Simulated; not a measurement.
**A plane-wave run on La$_{2}$S**

input.yaml

```yaml
crystal:
  lattice:
    - [0.0, 3.557371, 3.557371]
    - [3.557371, 0.0, 3.557371]
    - [3.557371, 3.557371, 0.0]
  atoms:
    - { symbol: S, position: [0.0, 0.0, 0.0] }
    - { symbol: La, position: [0.25, 0.25, 0.25] }
    - { symbol: La, position: [0.75, 0.75, 0.75] }
kpoints:
  mp_grid: { grid: [3, 3, 3], shift: [0, 0, 0] }
magnetization:
  noncollinear: true
  spin_orbit: true
scf:
  occupations: { method: gaussian, width: 0.1342 }
hamiltonian:
  pseudopotentials: { kind: paw_fr }
  xc: hse06
basis:
  ecutwfc: 420
  fft_grid_basis: typed
output:
  forces: true
  stress: true
  eigenvalues: true
  bader: true
  populations: true
  elf: true
  write_potential: true
  volumetric_format: npy
  dos:
    e_range: [-12, 8]
    de: 0.05
    projected: { site_lists: { La: [La], S: [S] } }
    method: { smearing: { sigma: 0.1, scheme: gaussian } }
```

The state carries no moments; the state need not be the lowest.

Parts of the output:

```
Warning: output.stress: scf.convergence.dr2_threshold = 1e-7 eV (the SCF's general default) is looser than the 3e-10 eV advised for a printed stress (1e-10 eV for each atom of the cell: 3).
Warning: output.stress: scf.exx.energy_threshold = 1e-6 eV is looser than the 3e-8 eV advised for a stress under a hybrid functional (1e-8 eV for each atom of the cell: 3). Every SCF of the exchange loop can meet its threshold on dr2 while the loop round them stops early: no threshold on dr2 bounds what that leaves in the stress. Set scf.exx.energy_threshold to 3e-8 eV or tighter.
La: projections on atomic orbitals take those of the free atom [Kr 4d10] 4f0 5s2 5p6 5d1 6s2, of charge +0.00 (hamiltonian.pseudopotentials.projection_atoms); the dataset's partial waves leave at most 8.5e-6 of an orbital's norm unspanned inside its sphere
Pseudopotentials: kind: paw_fr
Pseudopotential: S, paw_fr, valence charge 6, recommended cutoff 420 eV (normal), S.paw#standard-fr
Pseudopotential: La, paw_fr, valence charge 11, recommended cutoff 420 eV (normal), La.paw#standard-fr
Functional definition: HSE06
  exchange = pbe_x - a*pbe_x_sr(omega) + a*exact_x_sr(omega)
  correlation = pbe_c
Crystal: 3 atoms, lattice volume = 90.036 Å³
Basis set: ecut = 420 eV, 1807 PW (Γ), exchange–correlation on 72×72×72 points (8 copies of the dense FFT grid, shifted against one another)
Bands: 36, of which v1, the nominal top of the filled ones, is band 28 counted from 1 (27 counted from 0)
Symmetry: 48 space group operations + 48 with time reversal
Magnetic group: BNS 225.117 (UNI 1619), of the structure as read, at distance tolerance 4.5e-5 Å
k-points: 4 of 27
Initial density: superposition of atomic densities (chi_scale 0.1, normalization cell, long waves kept (reshape's long-wave potential 0.00 eV rms))
Magnetization: |M| = 0.0000 μB,  M = (+0.0000, +0.0000, +0.0000) μB
Absolute magnetization: 0.0000 μB (∫|m|)
  site 0: m = (+0.0000, +0.0000, +0.0000) μB, |m| = 0.0000 μB  (R = 1.27 Å)
  site 1: m = (+0.0000, +0.0000, +0.0000) μB, |m| = 0.0000 μB  (R = 1.27 Å)
  site 2: m = (+0.0000, +0.0000, +0.0000) μB, |m| = 0.0000 μB  (R = 1.27 Å)
Free energy (F): -13411.9322 eV
Frozen-core exchange: fock
Harris-Foulkes:  -13411.9322 eV  (|F-HF|=1.82e-10)
Internal energy: -13411.9048 eV  (E = F + TS)
E sigma→0 (E₀):  -13411.9185 eV
Entropy (-TS):   -0.0275 eV (-9.155 meV/atom)
Fermi energy:    11.1877 eV
--- Per-component energies (eV) ---
  E_band       = -121.6154
  E_kinetic    = 493.0351
  E_local      = -788.1724  (includes V_loc(G=0)·N_el)
  E_nonlocal   = 213.1424
  E_hartree    = 254.5159
  E_xc         = -304.5932
  E_vxc        = -308.7595  (∫ρ·V_xc dr)
  E_exx        = -54.3128  (= α·E_x^exact, valence–valence)
  E_paw        = -11454.1523  (= ΣΔE_a)
  E_vpaw       = -131.2671  (= ΣTr[D̂ρ^β])
  E_aug_tail   = 0.0000  (compensation charges beyond the density's cutoff)
  E_ewald      = -1770.9455
  E_core_change = -0.4219  (= ΣΔE_core)
  E_smearing   = -0.0275  (= −TS)
--- Forces (eV/Å), atoms counted from 1 ---
  atom   1  S      0.0000     0.0000     0.0000
  atom   2  La     0.0000     0.0000     0.0000
  atom   3  La     0.0000     0.0000     0.0000
--- Stress (GPa, compression-positive) ---
       -3.9494       0.0000       0.0000
        0.0000      -3.9494       0.0000
        0.0000       0.0000      -3.9494
  P = ⅓ Tr σ = -3.9494 GPa (-39.494 kbar)
--- Löwdin populations: 3 sites ---
  site symbol       q [e]
     0      S      6.1885
     1     La     10.8401
     2     La     10.8401
  spilling = 0.0047 (of n_electrons = 28.0000)
```

Origin: a known structure type with other elements, at an estimated volume, so it need not be a known compound. Caveats: the exchange threshold is loose for a stress; the SCF threshold is loose for a stress; hybrid functional on a coarse k mesh.

The run behind this (3 atoms in its input) took 1.7 min of wall time on 2 threads (processor not recorded). The program was a development build.
